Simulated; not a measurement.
Theory: DFT PBE+D3(BJ), scalar-relativistic, plane waves, PAW. Settings: cutoff 420 eV, Γ-centred meshes spaced at most about 0.3 Å⁻¹, and about 0.25 Å⁻¹ or finer for metals (2π included), Gaussian smearing. No spin polarisation in the final relaxations.

All energies are static (0 K, no zero-point motion). All come from trial cells, and lower structures may exist.

Task: Order these relaxed structures of PH2Br by energy, lowest first, with the energy over the lowest of them.
1.

Space group P4/mmm (No. 123). a = 3.331 Å, b = 3.331 Å, c = 4.476 Å, α = 90.00°, β = 90.00°, γ = 90.00°
```
atom  site  symmetry       x       y       z
   H    2e      mmm. 0.5000  0.0000  0.5000
   P    1d     4/mmm  0.5000  0.5000  0.5000
  Br    1a     4/mmm  0.0000  0.0000  0.0000
```

2.

Space group Immm (No. 71). a = 4.727 Å, b = 6.354 Å, c = 6.565 Å, α = 90.00°, β = 90.00°, γ = 90.00°
```tsv
atom	site	symmetry	x	y	z
H	4i	mm2	0.0000	0.0000	0.5573
P	2b	mmm	0.5000	0.0000	0.0000
Br	2a	mmm	0.0000	0.0000	0.0000
```

3.

Space group P6_3/mmc (No. 194). a = 4.850 Å, b = 4.850 Å, c = 5.429 Å, α = 90.00°, β = 90.00°, γ = 120.00°
```csv
atom,site,symmetry,x,y,z
H,4f,3m.,0.3333,0.6667,0.3197
P,2b,-6m2,0.0000,0.0000,0.2500
Br,2d,-6m2,0.3333,0.6667,0.7500
```

4.

Space group P-6m2 (No. 187). a = 2.887 Å, b = 2.887 Å, c = 6.982 Å, α = 90.00°, β = 90.00°, γ = 120.00°
```tsv
atom	site	symmetry	x	y	z
H	2i	3m.	0.6667	0.3333	0.1296
P	1a	-6m2	0.0000	0.0000	0.0000
Br	1b	-6m2	0.0000	0.0000	0.5000
```

Result: 1 (0 meV/atom), 3 (26 meV/atom), 2 (129 meV/atom), 4 (232 meV/atom). Forms: 1 P4/mmm; 3 P6_3/mmc; 2 Immm; 4 P-6m2. Cell 3 holds H–H pairs as short as in free H₂ molecules (shortest 0.76 Å); cell 2 holds H–H pairs as short as in free H₂ molecules (shortest 0.75 Å) (bonds between like non-metal atoms; other contacts aren't counted). Even the lowest lies +0.44 eV/atom against the elements.

With hydrogen, zero-point motion can shift such differences by 10 meV/atom or more. A magnetic state wasn't ruled out in cells without spin, among them P6_3/mmc. Cells relaxed within their symmetry can be saddle points. Some structure types and database cells were kept out of the candidates from the start, so a known form may be missing.

Timing: 4 of the runs behind this (PBE+D3(BJ) cell relaxation; inputs of 4 to 8 atoms) took 67 to 94 s of wall time each, on one thread of Arm Neoverse V2. Launch command: `dft run input.yaml --threads 1 --pin off --max-ram 2560MiB --backend cpu --events-out ev --progress --plain --runs-dir out`. The hosts were shared, so the times are rough. The program was a development build.
